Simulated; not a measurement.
Molecular dynamics on a 2×2×2 supercell (16 atoms) of BeS (rocksalt), relaxed with r2SCAN. Forces come from PBEsol: a Langevin thermostat at fixed volume, 800 K, steps of 1.5 fs. Classical nuclei, no spin polarisation; a few dozen steps show the first response, not equilibrium. The structure comes from a prototype and may be hypothetical.

```yaml
crystal:
  lattice:
    - [0.0, 4.6345943939, 4.6345943939]
    - [4.6345943939, 0.0, 4.6345943939]
    - [4.6345943939, 4.6345943939, 0.0]
  atoms:
    - { symbol: Be, position: [0.0, 0.0, 0.0] }
    - { symbol: S, position: [0.25, 0.25, 0.25] }
    - { symbol: Be, position: [0.0, 0.0, 0.5] }
    - { symbol: S, position: [0.25, 0.25, 0.75] }
    - { symbol: Be, position: [0.0, 0.5, 0.0] }
    - { symbol: S, position: [0.25, 0.75, 0.25] }
    - { symbol: Be, position: [0.0, 0.5, 0.5] }
    - { symbol: S, position: [0.25, 0.75, 0.75] }
    - { symbol: Be, position: [0.5, 0.0, 0.0] }
    - { symbol: S, position: [0.75, 0.25, 0.25] }
    - { symbol: Be, position: [0.5, 0.0, 0.5] }
    - { symbol: S, position: [0.75, 0.25, 0.75] }
    - { symbol: Be, position: [0.5, 0.5, 0.0] }
    - { symbol: S, position: [0.75, 0.75, 0.25] }
    - { symbol: Be, position: [0.5, 0.5, 0.5] }
    - { symbol: S, position: [0.75, 0.75, 0.75] }
kpoints:
  mp_grid: { grid: [2, 2, 2] }
hamiltonian:
  xc: pbesol
scf:
  occupations: { method: fermi_dirac, width: 0.069 }
md:
  ensemble: nvt_langevin
  temperature: 800
  timestep: 1.5
  n_steps: 30
  initial_velocities: maxwell_boltzmann
  seed: 9880
```

Run as `dft run input.yaml --threads 4 --pin off --max-ram 3686MiB --backend cpu --events-out ev --progress --plain --runs-dir out`.

**Question.** What wall time did it need on 4 threads of Arm Neoverse V1, on a shared host, and what peak of host memory did it reach?

**Answer.** About 26 s, with a peak of 0.62 GiB.

| step | t (fs) | T (K) | free energy F from step 0 (meV/atom) | kinetic energy (meV/atom) | largest force (eV/Å) |
| --- | --- | --- | --- | --- | --- |
| 0 | 0 | 750 | 0.0 | 96.9 | 0.00 |
| 1 | 1.5 | 712 | 0.8 | 92.1 | 0.23 |
| 2 | 3 | 676 | 3.0 | 87.4 | 0.45 |
| 3 | 4.5 | 637 | 6.1 | 82.3 | 0.65 |
| 4 | 6 | 634 | 10.0 | 82.0 | 0.83 |
| 5 | 7.5 | 530 | 14.4 | 68.5 | 0.99 |
| 6 | 9 | 530 | 18.5 | 68.4 | 1.13 |
| 7 | 10.5 | 461 | 22.2 | 59.6 | 1.30 |
| 8 | 12 | 414 | 25.4 | 53.5 | 1.47 |
| 9 | 13.5 | 349 | 27.6 | 45.1 | 1.60 |
| 10 | 15 | 354 | 28.5 | 45.8 | 1.67 |
| 11 | 16.5 | 364 | 27.8 | 47.0 | 1.68 |
| 12 | 18 | 364 | 25.7 | 47.1 | 1.61 |
| 13 | 19.5 | 418 | 22.7 | 54.0 | 1.47 |
| 14 | 21 | 440 | 19.5 | 56.9 | 1.32 |
| 15 | 22.5 | 488 | 16.7 | 63.1 | 1.43 |
| 16 | 24 | 504 | 14.4 | 65.2 | 1.52 |
| 17 | 25.5 | 516 | 13.2 | 66.7 | 1.59 |
| 18 | 27 | 539 | 13.2 | 69.7 | 1.66 |
| 19 | 28.5 | 554 | 14.3 | 71.6 | 1.73 |
| 20 | 30 | 543 | 16.2 | 70.2 | 1.77 |
| 21 | 31.5 | 565 | 18.3 | 73.1 | 1.80 |
| 22 | 33 | 559 | 20.2 | 72.3 | 1.81 |
| 23 | 34.5 | 549 | 21.2 | 70.9 | 1.78 |
| 24 | 36 | 605 | 20.7 | 78.2 | 1.71 |
| 25 | 37.5 | 586 | 19.1 | 75.7 | 1.65 |
| 26 | 39 | 577 | 17.0 | 74.5 | 1.66 |
| 27 | 40.5 | 610 | 13.9 | 78.8 | 1.59 |
| 28 | 42 | 605 | 10.3 | 78.2 | 1.55 |
| 29 | 43.5 | 635 | 6.3 | 82.1 | 1.55 |
| 30 | 45 | 665 | 2.5 | 86.0 | 1.58 |

The temperature starts at 750 K, is lowest at step 9 (349 K, 13.5 fs) and ends at 665 K. The atoms start on their lattice sites with kinetic energy alone, so much of it first passes into potential energy. By the last step the atoms have moved 0.27 Å in the root mean square, the drift of the whole cell taken out, 0.47 Å at most.

Positions (Å) and forces (eV/Å) at step 30:
```
Be  -0.049   0.023  -0.161     0.330   0.038  -0.146
S    2.273   2.286   2.385     0.324   0.403  -0.678
Be   2.338   2.217  -0.291    -0.544  -0.689  -0.364
S    4.491   4.665   2.513    -0.609  -1.235  -0.545
Be   2.341   0.091   2.426    -0.088  -0.856  -0.733
S    4.838   2.292   4.701     0.070   0.775  -0.569
Be   4.861   2.180   2.035     0.532   0.880  -0.219
S    6.889   4.883   4.567     0.650  -0.004   0.710
Be   0.196   1.953   2.004    -0.265   0.143   0.549
S    2.165   4.670   4.649     0.075  -0.722   0.462
Be   2.229   4.466   2.206     0.777  -0.020   0.247
S    4.484   6.920   4.529    -0.305   1.037   1.154
Be   1.921   2.337   4.327     0.333   0.374   0.891
S    4.829   4.829   6.968    -0.743  -0.384  -0.525
Be   4.700   4.528   4.602    -0.286  -0.402   0.093
S    7.024   7.168   6.948    -0.252   0.665  -0.327
```
